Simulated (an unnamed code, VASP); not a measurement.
**BaO: VASP beside the unnamed code**

```xyz
4
Lattice="4.5385 0.0000 0.0000 -2.2692 3.9304 0.0000 0.0000 0.0000 5.5773" Properties=species:S:1:pos:R:3 pbc="T T T"
Ba    0.0000    2.6203   -0.3481
Ba    2.2692    1.3101    2.4406
O     0.0000    2.6203    2.4396
O     2.2692    1.3101    5.2283
```

Alike in both runs: task single point; functional PBE; k mesh 6 × 6 × 4; no spin polarisation.

|  | VASP | unnamed code |
| --- | --- | --- |
| version | VASP 6.6.1 | unnamed code |
| potentials or method | VASP PAW PBE potentials, release 64 (Ba_sv, O) | plane waves, PAW |
| plane-wave cutoff (eV) | 520 | 420 |
| occupations | gaussian, width 0.01 eV | fixed |
| valence electrons in the cell | 32 | 32 |

The unnamed code gave:

| Property | Result |
| --- | --- |
| gap on the k mesh at the Fermi level (eV) | 2.28 |

Question: Which values does VASP return?

Answer: gap on the k mesh at the Fermi level (eV): 2.29.

Caveats: spin-orbit coupling is left out, which moves the levels of the heavy elements. Expect the measured gap to be larger: semilocal functionals such as PBE lack the derivative discontinuity. A k mesh can miss the band edges.

Time and hardware:

|  | VASP | unnamed code |
| --- | --- | --- |
| wall time | not given | 127 s |
| run on | 1 core | 4 threads |
| processor | Intel Xeon 6975P-C (Granite Rapids) | Arm Neoverse N1 |
| launch command | `mpirun -np 1 vasp_std > vasp.out` | `dft run input.yaml --threads 4 --pin off --max-ram 3686MiB --backend cpu --events-out ev --progress --plain --runs-dir out` |

Each run was timed once on a shared host, so it is rough. A time includes anything else that the run computed. The unnamed code was a development build. These times show the scale of the cost.
